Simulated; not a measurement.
# TiAs (zincblende): other levels of theory at one geometry

An exercise on one series of results from a longer session: the logs are not shown, and one member is left open.

Computed with an electronic-structure code (DFT at several levels, plane waves, PAW, unless a step's input says otherwise).

1 further run of the same task is left out (it didn't finish). Runs told in other sessions of the task aren't counted.

## Starting point

It takes space group F-43m (No. 216, cubic). The conventional cell has a = 5.762 Å, b = 5.762 Å, c = 5.762 Å, α = 90.00°, β = 90.00°, γ = 90.00°. Ti (site symmetry -43m) has 4 As at 2.49 Å in its first shell of neighbours. Around As (site symmetry -43m) lie 4 Ti at 2.49 Å.

Structure file:

```cif
data_structure
_symmetry_space_group_name_H-M 'F-43m'
_symmetry_Int_Tables_number 216
_cell_length_a 5.7616
_cell_length_b 5.7616
_cell_length_c 5.7616
_cell_angle_alpha 90.000
_cell_angle_beta 90.000
_cell_angle_gamma 90.000
_cell_volume 191.26
loop_
_atom_site_label
_atom_site_type_symbol
_atom_site_symmetry_multiplicity
_atom_site_Wyckoff_symbol
_atom_site_fract_x
_atom_site_fract_y
_atom_site_fract_z
_atom_site_occupancy
Ti1 Ti 4 a 0.00000 0.00000 0.00000 1
As1 As 4 d 0.25000 0.25000 0.75000 1
```

This cell comes from an earlier session at PBE: 23.907 Å³/atom at 0.02 GPa, on a 12×12×12 mesh, metallic.

Levels to run: PBE+SOC; r²SCAN; PBEsol; LDA. Hardware: 2 threads of Arm Neoverse V2, shared host.

The first run:

File input.yaml:

```yaml
crystal:
  lattice:
    - [0.0, 2.8807752709, 2.8807752709]
    - [2.8807752709, 0.0, 2.8807752709]
    - [2.8807752709, 2.8807752709, 0.0]
  atoms:
    - { symbol: Ti, position: [0.0, 0.0, 0.0] }
    - { symbol: As, position: [0.25, 0.25, 0.25] }
basis:
  ecutwfc: 420
  ecutrho_ratio: 4
kpoints:
  mp_grid: { grid: [12, 12, 12] }
hamiltonian:
  xc: pbe
scf:
  occupations: { method: gaussian, width: 0.05 }
output:
  forces: true
  stress: true
  eigenvalues: true
  populations: true
  dos: { projected: true, de: 0.02 }
  write_density: true
  write_potential: true
  elf: true
  volumetric_format: npy
magnetization:
  noncollinear: true
  spin_orbit: true
```

Launch:

```bash
dft run input.yaml --threads 2 --pin off --max-ram 2662MiB --backend cpu --events-out ev --progress --plain --runs-dir out
```

Steps of the session up to this table: PBE+SOC; r²SCAN; PBEsol; LDA.

One table of the session follows, with a row left open; its other results are not shown here.

| level | pressure (GPa) |
| --- | --- |
| PBE | 0.0 |
| LDA | -5.1 |
| PBEsol | ? |
| PBE+SOC | 0.0 |
| r²SCAN | -1.1 |

Estimate the missing values for PBEsol.

The run gave: pressure (GPa): -2.9. In the column «pressure (GPa)» it lies between LDA (-5.1) and r²SCAN (-1.1).

The pressure runs from -5.1 GPa (LDA) to 0.0 GPa (PBE); a negative pressure means that level wants a smaller cell, a positive one a larger cell. Total energies of different levels have different zeros and can't be compared.

Wall-clock times with 2 atoms in the input: LDA single point, 3.5 s; PBEsol single point, 3.9 s; r2SCAN single point, 9.9 s; PBE single point with spin-orbit coupling, 22 s; PBE single point, 25 s. They ran on 2 threads of Arm Neoverse V2. The times give a sense of scale, and aren't a controlled comparison. The machines were shared, so the times are rough. The program was a development build.
